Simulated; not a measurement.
**CsCl-type LaO**

Computed with an electronic-structure code (plane waves, PAW, 420 eV cutoff): PBE, scalar-relativistic, no spin polarisation, 12×12×12 k-mesh, Gaussian smearing of 0.05 eV; PAW files: the program's generated set soft_2.

```
La O
1.0
     3.16011    0.00000    0.00000
     0.00000    3.16011    0.00000
     0.00000    0.00000    3.16011
La O
1 1
Cartesian
  0.0000 0.0000 0.0000
  1.5801 1.5801 1.5801
```

The structure was built from a prototype; whether the compound forms in it isn't claimed.

The cell above was scaled in volume, its shape and atoms being fixed by the lattice's symmetry. Energies are counted from the cell above.

Cell and atoms are those of this level's equilibrium.

```csv
V (Å³/atom),ΔE (meV/atom),P from the stress (GPa)
14.911,19.54,7.68
15.148,9.94,5.33
15.463,2.36,2.48
15.779,0.00,-0.07
16.094,2.44,-2.35
16.410,9.12,-4.39
16.883,26.15,-7.06
17.357,50.40,-9.32
```

Q: Do the energies and the pressures agree? Compare −ΔE/ΔV between neighbouring points (1 meV/Å³ = 0.1602 GPa) with the mean of their pressures.

A: 
```
interval (Å³/atom)  −ΔE/ΔV (GPa)  mean P (GPa)
    14.91 to 15.15           6.5           6.5
    15.15 to 15.46           3.9           3.9
    15.46 to 15.78           1.2           1.2
    15.78 to 16.09          -1.2          -1.2
    16.09 to 16.41          -3.4          -3.4
    16.41 to 16.88          -5.8          -5.7
    16.88 to 17.36          -8.2          -8.2
```
They differ by 0.05 GPa at most.

Q: What do the two routes give for V0, B0 and B0′?

A: A third-order Birch–Murnaghan fit of the energies: V0 = 15.77 Å³/atom, B0 = 121 GPa, B0′ = 4.6. A polynomial of P in ln V, with B = −dP/d ln V at P = 0: V0 = 15.77 Å³/atom, B0 = 121 GPa, B0′ = 4.6.

B0·V0 = 120.8 GPa × 15.77 Å³ = 11.88 eV/atom sets the scale: near the minimum ΔE ≈ ½ B0 V0 x², with x = V/V0 − 1, and a pressure of 1.2 GPa squeezes the volume by about 1 %. At the ends of the curve: x = −5.4 % predicts 17.6 meV/atom and the run gives 19.5; x = +10.1 % predicts 60.2 meV/atom and the run gives 50.4. The curve is steeper than the parabola on the compressed side and flatter on the expanded side: the bulk modulus rises with pressure.

No spin–orbit coupling, a notable omission for heavy elements. The cell is a metal with an odd number of electrons, and spin polarisation wasn't tried.

Timing: 8 of the runs behind this (PBE single point; inputs of 2 atoms) took 1 to 7.3 s of wall time each (median 1.1 s), on 2 threads of Arm Neoverse V2. Launch command: `dft run input.yaml --threads 2 --pin off --max-ram 2662MiB --backend cpu --events-out ev --progress --plain --runs-dir out`. The hosts were shared, so the times are rough. The program was a development build.
